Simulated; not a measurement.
The alloy (Al,Ga)As on the zincblende lattice, x the share of Ga, all cells relaxed with r2SCAN in a PAW code. Computed values alone, no measurements; non-magnetic cells, some hypothetical.

End members: AlAs (x = 0) with 22.88 Å³ an atom and an HSE06 gap of 2.09 eV (Γ → X); GaAs (x = 1) with 22.74 Å³ and 1.36 eV (Γ). An ordered cell: AlGaAs2 (P-4m2, 4 atoms, x = 0.500).

Question: What volume does Vegard's law give at x = 0.500, and how far is the ordered cell from it?

Answer: Lengths go as V^(1/3): 2.8389 and 2.8331 Å at the ends, so (1 − x) × 2.8389 + x × 2.8331 = 2.8360 Å and V = 22.81 Å³ an atom. The relaxed cell has 22.83 Å³, +0.1 % from Vegard's value.

Question: The HSE06 gap of that cell is 1.87 eV (Γ → R). What bowing does it imply?

Answer: The straight line gives (1 − x) × 2.09 + x × 1.36 = 1.725 eV, so b = (1.725 − 1.87)/(x(1 − x)) = -0.145/0.2500 = -0.58 eV. The ends have their edges at different points, so this b mixes valleys. It belongs to this ordering; a random alloy can bow more or less.

Question: Use that b to estimate the gap at x = 0.250.

Answer: E_g ≈ 1.91 − -0.58 × 0.1875 = 2.02 eV. The ordered cell Al3GaAs4 (Pmm2, 8 atoms, x = 0.250) has 2.08 eV, +0.07 eV from the estimate; orderings and meshes differ from cell to cell.

Question: Use that b to estimate the gap at x = 0.667.

Answer: E_g ≈ 1.60 − -0.58 × 0.2222 = 1.73 eV. The ordered cell AlGa2As3 (P3m1, 6 atoms, x = 0.667) has 1.65 eV, -0.08 eV from the estimate; orderings and meshes differ from cell to cell.

Spin-orbit coupling is left out.

The meshes of the hybrids are coarse, so their gaps aren't converged to the digits shown.

Time and hardware: 22 timed runs behind this (inputs of 2 to 8 atoms) took 0.92 to 80 s of wall time each (median 16 s), on 2 to 4 threads of various AMD EPYC, Arm Neoverse and Intel Xeon processors (where recorded), plus one NVIDIA H100 GPU for one of the runs. Some hosts were shared, so the times are rough. The program was a development build.
